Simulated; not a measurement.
# Gradients around a point defect in ZnS with Sn replacing Zn

Defect: Sn replacing Zn, neutral cell, 48 atoms; a supercell of ZnS (space group P6_3mc) built from a structure deposited in the COD, with the ions relaxed around the defect (PBE).

```cif
data_structure
_symmetry_space_group_name_H-M 'P 1'
_symmetry_Int_Tables_number 1
_cell_length_a 7.6454
_cell_length_b 11.4681
_cell_length_c 12.5200
_cell_angle_alpha 90.000
_cell_angle_beta 90.000
_cell_angle_gamma 120.000
_cell_volume 950.66
loop_
_atom_site_label
_atom_site_type_symbol
_atom_site_fract_x
_atom_site_fract_y
_atom_site_fract_z
_atom_site_occupancy
Zn1 Zn 0.99096 0.99259 0.98869 1
Zn2 Zn 0.00652 0.33034 0.00194 1
Zn3 Zn 0.00400 0.66661 0.00101 1
Zn4 Zn 0.49782 0.00030 0.00011 1
Zn5 Zn 0.51170 0.33746 0.99058 1
Zn6 Zn 0.50010 0.66622 0.99979 1
Zn7 Zn 0.99003 0.00083 0.50645 1
Zn8 Zn 0.98266 0.34239 0.50824 1
Zn9 Zn 0.99714 0.67248 0.49733 1
Zn10 Zn 0.49418 0.00359 0.49834 1
Zn11 Zn 0.49776 0.33974 0.50665 1
Zn12 Zn 0.49447 0.66893 0.49861 1
Sn13 Sn 0.21196 0.19404 0.26428 1
Zn14 Zn 0.16265 0.54399 0.25069 1
Zn15 Zn 0.16112 0.88547 0.24758 1
Zn16 Zn 0.68836 0.22702 0.24862 1
Zn17 Zn 0.68290 0.56804 0.24903 1
Zn18 Zn 0.64245 0.88054 0.24936 1
Zn19 Zn 0.33074 0.11271 0.74982 1
Zn20 Zn 0.33025 0.44592 0.74958 1
Zn21 Zn 0.33262 0.78046 0.74916 1
Zn22 Zn 0.82808 0.11223 0.74969 1
Zn23 Zn 0.83792 0.45112 0.75273 1
Zn24 Zn 0.82687 0.77343 0.74749 1
S25 S 0.95464 0.95941 0.17086 1
S26 S 0.02084 0.32224 0.18986 1
S27 S 0.01429 0.66625 0.18728 1
S28 S 0.49597 0.00412 0.18733 1
S29 S 0.56864 0.35953 0.17229 1
S30 S 0.49130 0.65993 0.18657 1
S31 S 0.99349 0.99794 0.69207 1
S32 S 0.99468 0.33597 0.69291 1
S33 S 0.00108 0.66948 0.68393 1
S34 S 0.49651 0.00209 0.68523 1
S35 S 0.50389 0.33756 0.69239 1
S36 S 0.49496 0.66708 0.68503 1
S37 S 0.15356 0.23025 0.46991 1
S38 S 0.16057 0.55848 0.43726 1
S39 S 0.16030 0.89527 0.43547 1
S40 S 0.65765 0.22671 0.43632 1
S41 S 0.66292 0.55888 0.43628 1
S42 S 0.66044 0.89175 0.43646 1
S43 S 0.33118 0.11139 0.93730 1
S44 S 0.33650 0.44455 0.93651 1
S45 S 0.33631 0.77924 0.93652 1
S46 S 0.82968 0.11001 0.93664 1
S47 S 0.84836 0.44651 0.93705 1
S48 S 0.82899 0.76894 0.93273 1
```

Atom numbers follow the list; atoms alike are taken as one site, whose name carries the number of the first.

The defect sits at fractional position (0.2120, 0.1940, 0.2643).

The numbers come from a DFT calculation (r2SCAN, plane waves and PAW, scalar-relativistic, 500 eV cutoff, Γ-centred 3×2×2 k-points, Fermi–Dirac smearing 0.01 eV).

C_Q = eQV_zz/h, which is 24.18 MHz for Q = 1 b and V_zz = 10²¹ V/m²; η = (V_xx − V_yy)/V_zz.

Moments used: Q(33S) = -69.40 mb; Q(67Zn) = 122.0 mb. A dash for C_Q marks nuclei without such a moment.

The last gradient column comes from a run on the pure host: its own cell of 8 atoms at the same lattice, r2SCAN, 10×10×3 k-points, ions relaxed with PBE. Small differences can come from the two k-meshes.

Problem. What gradients do the nuclei at and around the defect feel?

Solution. The run is not spin-polarised.

```csv
site,atoms alike,distance (Å),V_zz (10²¹ V/m²),η,C_Q (MHz),V_zz (η) in the pure host
Sn,1,0.00,4.61,0.25,–,Zn 0.007 (0.00)
S37,1,2.68,-4.57,0.31,7.67,0.20 (0.00)
S25,1,2.68,-4.73,0.05,7.94,0.094 (0.00)
S29,1,2.68,-4.71,0.08,7.90,0.094 (0.00)
S26,1,2.70,2.33,0.57,-3.92,0.094 (0.00)
Zn15,1,3.37,-1.09,0.94,-3.21,0.007 (0.00)
Zn16,1,3.47,0.87,0.77,2.55,0.007 (0.00)
Zn11,1,3.62,-1.27,0.63,-3.74,0.15 (0.00)
Zn7,1,3.64,-1.25,0.67,-3.70,0.15 (0.00)
S40,1,3.89,1.04,0.56,-1.74,0.20 (0.00)
S28,1,3.89,0.41,0.77,-0.685,0.094 (0.00)
S39,1,3.89,0.49,0.71,-0.820,0.20 (0.00)
S33,1,7.53,-0.73,0.75,1.23,0.094 (0.00)
Zn21,1,8.04,0.30,0.93,0.899,0.007 (0.00)
```

The nearest sites are listed, then the nearest (where missing) and the farthest of each element: 14 of 48 sites, with |V_zz| up to 2.09 on the others.

Against the pure host, among the host's own atoms, the gradient tensor moves most on S37 at 2.68 Å, by 4.77 along its most changed direction (V_zz from 0.20 to -4.57); on Zn21, the farthest listed (8.04 Å), it moves by 0.31. On S25, S29, S26, Zn11, Zn7, S28 and S33 the largest value lies along another axis than in the host, so the two V_zz can't be compared directly. On S37 the defect's part outweighs the host's, and V_zz turns sign along the same axis.

The impurity has 4 S at 2.68–2.70 Å. It stands 0.6 Å off the host's site. Its isomer shift, from the density at the nucleus and a line fitted to measured compounds (rms miss 0.14 mm/s), is 3.82 mm/s against SnO₂, with ΔE_Q = -0.39 mm/s.

The defect repeats with the cell of 48 atoms, so it feels its images. S33 and Zn21 lie about as near to a second image as to the first, so V_zz and η there (zeros too) aren't those beside a lone defect. The shape of the repeated cell lowers the symmetry of the defect's site from 3m to 1, so η and the spread among like neighbours partly reflect the cell. Without spin–orbit coupling (the program notes it for Sn) the gradients can shift by some per cent, and by up to a factor of two, as the program warns. With these PAW files V_zz is typically within 2 to 3 % of all-electron values, but misses above 10 % occur on Sn, Zn. Where η is near 1 the sign of V_zz means little.

Timing: of two timed runs behind this (inputs of 8 to 48 atoms), the shorter took 1.7 min of wall time and the longer 5.1 min, on 1 to 4 threads of Arm Neoverse N1 or Arm Neoverse V1. Launch command of the longer: `dft run input.yaml --threads 4 --pin off --max-ram 8192MiB --backend cpu --events-out ev --progress --plain --runs-dir out`. The machines were shared, so the times are rough. The program was a development build.
